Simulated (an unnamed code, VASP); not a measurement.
**GaN: VASP beside the unnamed code**

```
Ga N
1.0
     3.20666    0.00000    0.00000
    -1.60333    2.77705    0.00000
     0.00000    0.00000   32.60000
Ga N
2 2
Direct
  0.33333 0.66667 0.45360
  0.00000 0.00000 0.54680
  0.66667 0.33333 0.45243
  0.33333 0.66667 0.54716
```

Alike in both runs: functional PBE; dispersion D3(BJ); k mesh 12 × 12 × 1; occupations gaussian, width 0.02 eV; no spin polarisation.

The unnamed code relaxed the structure, and its values are those at the end. VASP's run is a single point on that final structure, the one shown.

|  | VASP | unnamed code |
| --- | --- | --- |
| version | VASP 6.6.1 | unnamed code |
| potentials or method | VASP PAW PBE potentials, release 64 (Ga_d, N) | scalar-relativistic, plane waves, PAW |
| plane-wave cutoff (eV) | 520 | 420 |
| valence electrons in the cell | 36 | 36 |

VASP gave:

| Property | Result |
| --- | --- |
| gap on the k mesh at the Fermi level (eV) | 1.71 |
| least direct gap on the mesh (eV) | 1.95 |
| rms of the force components (eV/Å) | 0.004 |

Estimate the unnamed code's values.

gap on the k mesh at the Fermi level (eV): 1.71; least direct gap on the mesh (eV): 1.94; rms of the force components (eV/Å): 0.003.

The functional is the same, so the differences come from potentials, cutoffs and numerics. The unnamed code warned: «stress_scf_threshold_loose».

A hybrid or GW would open this gap; PBE tends to underestimate it.
